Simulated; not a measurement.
input.yaml

```yaml
crystal:
  lattice:
    - [0.0, 2.471461213, 2.471461213]
    - [2.471461213, 0.0, 2.471461213]
    - [2.471461213, 2.471461213, 0.0]
  atoms:
    - { symbol: Be, position: [0.125, 0.125, 0.125] }
    - { symbol: Be, position: [0.875, 0.875, 0.875] }
hamiltonian:
  xc: rpbe
  pseudopotentials:
    kind: paw
    paw:
      Be: "pseudopotentials/Be.paw"
basis:
  ecutwfc: 420
  fft_grid_basis: typed
kpoints:
  mp_grid: { grid: [18, 18, 18], shift: [0, 0, 0] }
magnetization:
  spin_polarized: false
scf:
  occupations: { method: fermi_dirac, width: 0.1 }
```

and its output:

```
Engine: dft, aarch64-unknown-linux-gnu
Pseudopotentials: kind: paw
Pseudopotential: Be, paw, valence charge 2, recommended cutoff 420 eV (normal) 
Functional definition: RPBE
  parameter kappa = 0.804
  parameter beta = 0.06672455060314922
  exchange = rpbe_x(kappa = kappa, mu = beta*pi^2/3)
  correlation = pbe_c(beta = beta)
Crystal: 2 atoms, lattice volume = 30.192 Å³
Basis set: ecut = 420 eV, 609 PW (Γ)
Bands: 6, of which v1, the nominal top of the filled ones, is band 2 counted from 1 (1 counted from 0)
Symmetry: 48 space group operations
Space group: Fd-3m (ITA 227), of the structure as read, at distance tolerance 3.1e-5 Å
k-points: 195 of 5832
Non-local potential: Be, projectors of the file, l = 0: 2, l = 1: 2, l = 2: 1
PAW form: soft (Blöchl's): semilocal exchange-correlation on the pseudo side does not see the compensation charge
PAW frozen core: Be, regenerated for the run's functional, and the local potential with it (the file was generated under x = pbe(κ = 0.804, μ = 0.2195149727645171), c = pbe(β = 0.06672455060314922))
PAW one-centre angular grid: Be, 110 points (default); XC on 64 Gauss nodes
Initial density: superposition of atomic densities (neutral atoms: chi_scale 0, normalization atom), corrected by the library's trained network
Initial wavefunctions: pseudopotential atomic-orbital guess
Functional: x = rpbe, c = pbe(β = 0.06672455060314922)
SCF iter   1: F=—  HF=-184.199022 eV  |F-HF|=—  |Δ(HF+E_count)|=         —  Δρ=1.88e-3  dr2=6.02e-4  ethr=1.77e-3  ⟨swp⟩=5.3  Hψ=10691  notcnv=0
SCF iter   2: F=—  HF=-184.200458 eV  |F-HF|=—  |Δ(HF+E_count)|=   1.44e-3  Δρ=1.03e-3  dr2=1.87e-4  ethr=1.51e-5  ⟨swp⟩=2.5  Hψ=3118  notcnv=0
SCF iter   3: F=—  HF=-184.201057 eV  |F-HF|=—  |Δ(HF+E_count)|=   5.99e-4  Δρ=2.08e-5  dr2=7.14e-8  ethr=4.68e-6  ⟨swp⟩=2.0  Hψ=1559  notcnv=0
SCF iter   4: F=—  HF=-184.201057 eV  |F-HF|=—  |Δ(HF+E_count)|=   3.71e-8  Δρ=6.46e-6  dr2=1.08e-8  ethr=1.78e-9  ⟨swp⟩=2.0  Hψ=1634  notcnv=0
iter 5 did not close the SCF: its close was put off for the readings that it lacked (scf_convergence_deferred on its scf_iter line)
SCF iter   5: F=-184.201057 eV  HF=-184.201057 eV  |F-HF|=1.02e-10  |Δ(HF+E_count)|=   2.73e-8  Δρ=6.26e-7  dr2=6.21e-11  ethr=2.71e-10  ⟨swp⟩=2.0  Hψ=1558  notcnv=0
SCF iter   6: F=-184.201057 eV  HF=-184.201057 eV  |F-HF|=7.96e-13  |Δ(HF+E_count)|=  1.16e-10  Δρ=4.35e-8  dr2=2.52e-13  ethr=1.55e-12  ⟨swp⟩=1.0  Hψ=3305  notcnv=0
SCF 1 converged in 6 iterations: F = -184.201057 eV  dr2 = 2.52e-13
SCF converged after 6 iterations
Free energy (F): -184.201057 eV
Harris-Foulkes:  -184.201057 eV  (|F-HF|=7.96e-13)
Internal energy: -184.169861 eV  (E = F + TS)
E sigma→0 (E₀):  -184.185459 eV
Entropy (-TS):   -0.031196 eV (-15.598 meV/atom)
Fermi energy:    2.309447 eV
--- Per-component energies (eV) ---
  E_band       = -1.940043
  E_kinetic    = 31.302782
  E_local      = -9.419572  (includes V_loc(G=0)·N_el)
  E_nonlocal   = 11.161231
  E_hartree    = 1.604644
  E_xc         = -34.898514
  E_vxc        = -35.327903  (∫ρ·V_xc dr)
  E_paw        = -121.136551  (= ΣΔE_a)
  E_vpaw       = -2.865868  (= ΣTr[D̂ρ^β])
  E_aug_tail   = -0.000001  (compensation charges beyond the density's cutoff)
  E_ewald      = -62.770948
  E_core_change = -0.012932  (= ΣΔE_core)
  E_smearing   = -0.031196  (= −TS)
  E_closure    = 0.000000  (closes the sum)
  Σ components = -184.201057   (vs F -184.201057, Δ=0.00e0)
```

The run behind this (2 atoms in its input) took 1.1 s (wall time) on 2 threads of Arm Neoverse V1. The host was shared, so the time is rough. The program was a development build.
